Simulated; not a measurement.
The system is AlP.

```
Al P
1.0
     0.00000    2.82125    2.82125
     2.82125    0.00000    2.82125
     2.82125    2.82125    0.00000
Al P
1 1
Direct
  0.50000 0.50000 0.50000
  0.00000 0.00000 0.00000
```

The cell was built by a generator and needn't be a form met in nature.

```yaml
Program: an electronic-structure code
Task: relaxation of cell and atoms
Functional: PBE0
Potentials_or_basis: built-in PAW
Cutoff: "420 eV (not typed: the program's choice for these potentials)"
k_mesh: 4 × 4 × 4
Occupations: fermi-dirac, width 0.05 eV
Spin: no spin polarisation
```

At the start: volume 22.46 Å³/atom.

How do energy, volume and symmetry change on relaxing?

It ends after 6 steps and the volume is 16.05 Å³/atom (-28.5 %); space group Fm-3m (No. 225, to 0.05 Å).

The path:
```csv
step,energy change (eV),largest force (eV/Å),volume (Å³)
1,0.0000,0.0000,44.91
2,-0.6738,0.0000,38.66
3,-1.0170,0.0000,33.01
4,-1.0251,0.0000,31.77
5,-1.0262,0.0000,32.09
6,-1.0253,0.0000,32.09
```

Final structure:
```
Al P
1.0
     0.00000    2.52230    2.52230
     2.52230    0.00000    2.52230
     2.52230    2.52230    0.00000
Al P
1 1
Direct
  0.50000 0.50000 0.50000
  0.00000 0.00000 0.00000
```

Caveat: the k mesh is coarse (spacing up to 0.48 Å⁻¹), so the values aren't converged, least of all with exact exchange; the volume moved by over 15 %; the plane-wave basis is chosen anew once the cell has moved, so the energies of steps on either side of that aren't comparable; the PAW data sets come from PBE, with cores solved anew for the run's functional, which leaves a small shift of forces and pressure.

Run time: the PBE0 cell relaxation behind this (2 atoms in its input) took 24 s on one NVIDIA H100 GPU, with 2 threads of AMD EPYC 7R13 (Zen 3). The host was shared, and the program was a development build.
